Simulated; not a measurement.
Theory: DFT PBE, scalar-relativistic, plane waves, PAW. Settings: cutoff 420 eV, Γ-centred meshes spaced at most about 0.3 Å⁻¹, and about 0.25 Å⁻¹ or finer for metals (2π included), Gaussian smearing. No spin polarisation.

Temperature and zero-point effects are left out.

Two forms of TiAl2N3 were relaxed alike.

A.

```
Ti Al N
1.0
     3.16415    0.00000    0.00000
    -1.58208    2.74024    0.00000
     0.00000    0.00000   15.56561
Ti Al N
2 4 6
Cartesian
  1.5821 0.9134 12.9788
  0.0000 1.8268 5.1960
  1.5821 0.9134 2.5371
  1.5821 0.9134 7.8281
  0.0000 1.8268 10.3199
  0.0000 1.8268 0.0453
  1.5821 0.9134 4.4609
  1.5821 0.9134 9.7597
  1.5821 0.9134 15.0471
  0.0000 1.8268 1.9769
  0.0000 1.8268 7.2643
  0.0000 1.8268 12.2437
```

B.

```
Ti Al N
1.0
    -1.45767    1.45767    6.30824
     1.45767   -1.45767    6.30824
     1.45767    1.45767   -6.30824
Ti Al N
1 2 3
Direct
  0.00000 0.00000 0.00000
  0.66872 0.66872 0.00000
  0.33128 0.33128 0.00000
  0.50000 0.50000 0.00000
  0.82881 0.82881 0.00000
  0.17119 0.17119 0.00000
```

Question: Which form is favoured at zero pressure, and by what margin per atom?

Answer: A is lower, by 14 meV/atom. A has Ti and Al ordered on wurtzite sites, space group P6_3mc (No. 186), 11.2 Å³/atom and no gap on its mesh; B has Ti and Al ordered on rock salt sites, space group I4/mmm (No. 139), 8.9 Å³/atom and no gap. Counting N atoms around Al and Ti (those within 1.25 times the shortest such distance or 1.15 times the sum of covalent radii, 1.27 where that leaves under three), A has Ti 4, Al 4 and B has Ti 6, Al 6. The lower one is the more open, so pressure narrows the difference. In A, around Ti lie 4 N at 1.97–2.07 Å; Al on its first site has 4 N at 1.91–1.92 Å; N on its first site is surrounded by 1 Al at 1.92 Å and 3 Ti at 1.97 Å; 3 more sites not described. In B, Ti has 6 N at 2.06–2.16 Å, 4 Ti at 2.92 Å and 8 Al at 2.96 Å; Al has 6 N at 2.02–2.13 Å, 8 Al at 2.91–2.92 Å and 4 Ti at 2.96 Å; around N on a site of symmetry 4/mmm lie 4 Ti at 2.06 Å and 2 Al at 2.13 Å; 1 more site not described. Both come from invented guesses. The lowest form computed isn't among them: it has Ti and Al ordered on rock salt sites, space group P-3m1 (No. 164), 8.9 Å³/atom and lies 29 meV/atom below the best shown.

The k mesh leaves some 4 meV/atom of noise in the energy of each metallic cell. Cells relaxed within their symmetry can be saddle points. Some structure types and database cells were kept out of the candidates from the start, so a known form may be missing.
